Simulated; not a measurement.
# What DFT gives for KZn$_{3}$P$_{3}$

```
CELL_PARAMETERS angstrom
4.02266 -0.02863 0.01910
-2.03613 3.54024 0.00009
0.07033 -2.31928 11.33988
ATOMIC_POSITIONS crystal
K 0.46767 0.98206 0.49506
Zn 0.67519 0.38788 0.08068
Zn 0.10102 0.15824 0.26089
Zn 0.94379 0.87496 0.73470
P 0.22081 0.47819 0.70422
P 0.77170 0.50377 0.30376
P 0.99161 0.97910 0.00401
```

Single point with PBE, no spin polarisation. Cutoff 420 eV, PAW datasets, 5×5×2 (shifted by 0.5, 0.5, 0 steps) k mesh, fermi-dirac filling (width 0.1 eV).

How is the charge shared?

Bader charges in e: K +0.74, Zn +0.51 to +0.55, P -0.94 to -0.56. In the mean K gives up most and P takes most.

Where is the largest force?

The largest is on Zn4: 1.29 eV/Å, components (-0.23, -1.09, 0.66). It makes 154° with the line to a nearest neighbour, P5 at 2.23 Å, pointing away from it.

What is the formation energy?

-0.07 eV an atom against the elements' usual phases (free molecules for gases, crystals otherwise, with no correction for O₂ or N₂), so it is bound against them; other compounds may still compete. Relaxing would lower it.

Is there a gap?

It is a metal, with about 5 states/eV a cell as the mean within 0.25 eV of the Fermi level, mostly P p (90 %).

Is the cell too large or too small?

The pressure is -1.7 GPa (compression positive), so with the atoms held at these fractions the cell would first shrink; the forces are large, so a full relaxation may end otherwise. The principal stresses -3.0, -1.6, -0.6 GPa differ, so its shape would change too.

Origin: a cell with a point defect, so it need not be a known compound. Caveats: many states at the Fermi level without spin polarisation, so a magnetic state may lie lower; the k mesh is coarse if the cell is a metal.

Time and hardware: the run behind this (7 atoms in its input) needed 78 s of wall time on 2 threads (processor not recorded). The program was a development build.
